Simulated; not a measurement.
**BeF₂ (I4/mcm) at 3 levels of theory**

One geometry, relaxed with PBE; plane waves with PAW potentials, scalar-relativistic. No spin polarisation. Gaps are the least over mesh and band path; pressure is positive in compression, and isn't given for hybrids.

```
Be F
1.0
    -3.11052    3.11052    2.20700
     3.11052   -3.11052    2.20700
     3.11052    3.11052   -2.20700
Be F
2 4
Cartesian
  0.0000 3.1105 1.1035
  3.1105 0.0000 1.1035
  2.3092 0.8013 2.2070
  3.9119 0.8013 0.0000
  0.8013 2.3092 0.0000
  -0.8013 2.3092 2.2070
```

```json
{"level": "PBE", "cutoff (eV)": "420", "k mesh": "6×6×6", "gap (eV)": "8.16", "pressure (GPa)": "0.0"}
```

Q: What comes out on the same cell with PBEsol, HSE06?

A:
```json
{"level": "PBEsol", "cutoff (eV)": "420", "k mesh": "6×6×6", "gap (eV)": "8.20", "pressure (GPa)": "-1.4"}
{"level": "HSE06", "cutoff (eV)": "420", "k mesh": "6×6×6", "gap (eV)": "10.39", "pressure (GPa)": "-"}
```

The cell holds layers, chains or molecules and no dispersion correction was added, so their binding is poorly described.

The cell was found from a structure generator's guess, not taken from experiment.

Wall-clock times with 6 atoms in the input, where recorded: PBE cell relaxation (2 runs), 5 to 30 s each; PBE single point, 48 s; PBEsol single point, 48 s; HSE06 single point, 15 min. They ran on one thread of Arm Neoverse V2. This isn't a like-for-like benchmark. The hosts were shared with other jobs. The program was a development build.
